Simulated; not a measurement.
The cell below belongs to a search over invented structures; it isn't taken from experiment.

Input and command of a plane-wave DFT calculation:

```yaml
crystal:
  lattice:
    - [6.59755477, 0.0, 0.0]
    - [0.0, 3.56729441, 0.0]
    - [0.0, 0.0, 6.35252047]
  atoms:
    - { symbol: Mg, position: [0.01, 0.25, 0.81] }
    - { symbol: Mg, position: [0.49, 0.75, 0.31] }
    - { symbol: Mg, position: [0.51, 0.25, 0.69] }
    - { symbol: Mg, position: [0.99, 0.75, 0.19] }
    - { symbol: Se, position: [0.21999999, 0.25, 0.41999999] }
    - { symbol: Se, position: [0.28000001, 0.75, 0.91999999] }
    - { symbol: Se, position: [0.71999999, 0.25, 0.08000001] }
    - { symbol: Se, position: [0.78000001, 0.75, 0.58000001] }
basis:
  ecutwfc: 420
kpoints:
  mp_grid: { grid: [2, 3, 2] }
hamiltonian:
  xc: pbe
scf:
  occupations: { method: gaussian, width: 0.15 }
  lower_state_search: "off"
output:
  forces: true
  stress: true
  eigenvalues: true
relax:
  adjacent_minimum: "off"
  f_tol: 0.08
  max_steps: 16
  cell: { stress_tol: 0.8 }
```

```bash
dft run input.yaml --threads 1 --pin off --max-ram 2304MiB --backend cpu --events-out ev --progress --plain --runs-dir out
```

Processor: Intel(R) Xeon(R) Processor @ 2.30GHz, 1 thread, on a host shared with other jobs.

Question: Estimate time, memory and problem size.

Answer: About 75 s, peak memory 0.5 GiB. It solves 63 bands at 8 k points (after reduction by symmetry) with about 3307 plane waves (on the last cell), in 37 SCF iterations over 6 ionic steps.
